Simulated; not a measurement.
A crystal relaxed with r2SCAN in a PAW code has space group C2/m (No. 12) and a = 12.552 Å, b = 3.897 Å, c = 6.968 Å, β = 123.6°.

```json
{"atom": "Sc", "site": "4i", "x": "0.8457", "y": "0.0000", "z": "0.1868"}
{"atom": "Xx", "site": "4i", "x": "0.6405", "y": "0.0000", "z": "0.9446"}
{"atom": "Xx", "site": "4i", "x": "0.8557", "y": "0.0000", "z": "0.4931"}
{"atom": "La", "site": "4i", "x": "0.8886", "y": "0.5000", "z": "0.7048"}
```

With r2SCAN the valence top lies at k = (0.240, -0.245, -1/2) and the conduction bottom at k = (1/3, -0.339, 0), 1.54 eV higher; the smallest vertical gap, at C₂–Y₂ (0.20 of the way from C₂), is 1.92 eV. With HSE06 the valence top lies at k = (0.240, -0.245, -1/2) and the conduction bottom at k = (1/3, -0.339, 0), 2.15 eV higher; the smallest vertical gap, at C₂–Y₂ (0.20 of the way from C₂), is 2.57 eV. Meshes: r2SCAN 8×8×4, HSE06 4×4×4.

Question: Which element is Xx?
A. N
B. As
C. P
D. Bi

Answer: A. Xx is N: LaScN2, ordered on the wurtzite lattice (C2/m) with 8 atoms a cell (it has left that coordination). Around Sc lie 4 N at 2.07–2.20 Å; around N lie 3 Sc at 2.16–2.20 Å and 2 La at 2.64–2.66 Å; around N lie 1 Sc at 2.07 Å and 3 La at 2.34–2.57 Å; around La lie 5 N at 2.34–2.66 Å.

Spin-unpolarised throughout. Whether this structure exists isn't addressed.

Spin-orbit coupling is left out.

Where an edge lies off the special points, it is a point of the mesh or the k point where a search put PBE's edge or least direct gap, reused for the other functionals, whose own edges may lie a little apart.

Coordinates of k points refer to the reciprocal vectors of the primitive cell of the runs.

The meshes of the hybrids are coarse, so their gaps aren't converged to the digits shown.

Run times: 6 timed runs behind this (inputs of 8 atoms) took 9 s to 4 min of wall time each (median 2.3 min), on 4 threads of Arm Neoverse V2. For example: PBE band structure, 9 s; r2SCAN single point, 21 s; r2SCAN relaxation, 71 s; HSE06 single point, 3.6 min; PBE relaxation, 4 min. Launch command: `dft run input.yaml --threads 4 --pin off --max-ram 6451MiB --backend cpu --events-out ev --progress --plain --runs-dir out`. This isn't a like-for-like benchmark. The hosts were shared, so the times are rough. The program was a development build.
